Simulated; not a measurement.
Relaxing Se₂O

Level of theory: DFT PBE, scalar-relativistic, plane waves, PAW. Cutoff 420 eV, Γ-centred k mesh, Gaussian smearing, no spin polarisation in the final step.

The start puts Se₂O on the sites of a reported ZrH2 cell (I4/mmm, No. 139), with O in place of Zr, Se in place of H, at a guessed volume.

```
Se O
1.0
    -2.25621    2.25621    2.85167
     2.25621   -2.25621    2.85167
     2.25621    2.25621   -2.85167
Se O
2 1
Cartesian
  0.0000 2.2562 1.4258
  2.2562 0.0000 1.4258
  0.0000 0.0000 0.0000
```

Cell and atoms relax at zero pressure; the relaxation can't lower the symmetry of the start. After a coarse first stage the cell is made exact in the group found at 0.06 Å.

Energies over the elements count from the elements' standard structures at the same level (O₂ as a molecule), with no empirical corrections.

**Question.** Describe the relaxed structure.

**Answer.** It keeps I4/mmm (No. 139). Conventional cell: a = 4.367 Å, c = 5.309 Å. Se is coordinated by 4 O at 2.56 Å, 2 Se at 2.65 Å and 4 Se at 3.09 Å; O is coordinated by 8 Se at 2.56 Å.

Space group I4/mmm (No. 139). a = 4.367 Å, b = 4.367 Å, c = 5.309 Å, α = 90.00°, β = 90.00°, γ = 90.00°
```json
{"atom": "Se", "site": "4d", "symmetry": "-4m2", "x": "0.0000", "y": "0.5000", "z": "0.2500"}
{"atom": "O", "site": "2a", "symmetry": "4/mmm", "x": "0.0000", "y": "0.0000", "z": "0.0000"}
```

**Question.** What are its volume, energy, density and gap?

**Answer.** The volume per atom is 16.88 Å³ and the density is 5.70 g/cm³. The energy over the elements is 0.84 eV/atom. The gap on the 14×14×14 mesh is 0 eV (a metal).

The final run used a 14×14×14 mesh on its 3-atom cell and 0.10 eV smearing. The k mesh leaves about 4 meV/atom of noise in metals. A structure relaxed within its symmetry needn't be a true minimum.

Cost: 3 runs of about 0.94 core-minutes in all, on Intel Xeon 6975P-C (Granite Rapids) (shared hosts).